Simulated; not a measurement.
A generator proposed this cell of BaHPb.

```yaml
crystal:
  lattice:
    - [4.09128, 0.00000, 0.00000]
    - [0.00000, 4.09128, 0.00000]
    - [0.00000, 0.00000, 4.16714]
  atoms:
    - { symbol: Ba, position: [0.00000, 0.00000, 0.00000] }
    - { symbol: H, position: [0.50000, 0.50000, 0.50000] }
    - { symbol: Pb, position: [0.50000, 0.50000, 0.00000] }
```

Theory: DFT PBE, scalar-relativistic, plane waves, PAW. Cutoff 420 eV; k points 4×4×4 on the computed 3-atom cell (Γ-centred); Gaussian smearing, width 0.10 eV; no spin polarisation.

Formation energies are uncorrected and refer to the elements' standard structures at the same level (H₂ as a molecule).

Problem. Estimate its pressure, forces and energy as it stands.

Solution. The pressure is 27.6 GPa (the mean over three directions, positive in compression), the largest force is 0.00 eV/Å (symmetry fixes the atoms), and the energy is +1.22 eV/atom against the elements. The shortest distance is 2.08 Å.

Problem. Is it a good guess?

Solution. A poor one: relaxing gains about 1.0 eV/atom (the start's value is from the coarse mesh, so the gain is rough) in 15 ionic steps and ends at +0.21 eV/atom on the finer mesh. The symmetry stays P4/mmm (No. 123). The volume per atom grows by 61.6 %, from 23.3 to 37.6 Å³. The shortest distance goes from 2.08 Å (H–Pb) to 2.26 Å (H–Pb). The ratio c/a of the conventional cell changes by a factor of 0.89. Conventional cell: a = 4.994 Å, c = 4.519 Å. Around Ba lie 4 Pb at 3.53 Å, 8 H at 4.19 Å and 2 Ba at 4.52 Å; H has 2 Pb at 2.26 Å; Pb has 2 H at 2.26 Å and 4 Ba at 3.53 Å.

The last run used a 10×10×10 mesh for its 3-atom cell and Gaussian smearing of 0.10 eV. Spin–orbit coupling, which can matter for Pb, is left out. The cell is a metal run without spin; a magnetic state may lie lower. With hydrogen, zero-point motion can shift formation energies by some tens of meV/atom. The relaxation can't lower the symmetry of the start, and the grade says only how near the guess is to its own end. Symmetry constrained the relaxation, so the result can be a saddle point. Another cell of BaHPb relaxed alike, in P-6m2, lies 221 meV/atom lower, so this cell isn't the stable form at this level.

Wall time of the runs with 3 atoms in the input, where recorded: PBE single point, 1.1 s; PBE cell relaxation (3 runs), 14 to 53 s each. They ran on one thread of Intel Xeon 6975P-C (Granite Rapids). Launch command: `dft run input.yaml --threads 1 --pin off --max-ram 2048MiB --backend cpu --events-out ev --progress --plain --runs-dir out`. Each time covers all that its run computed. The hosts were shared with other jobs. The program was a development build.
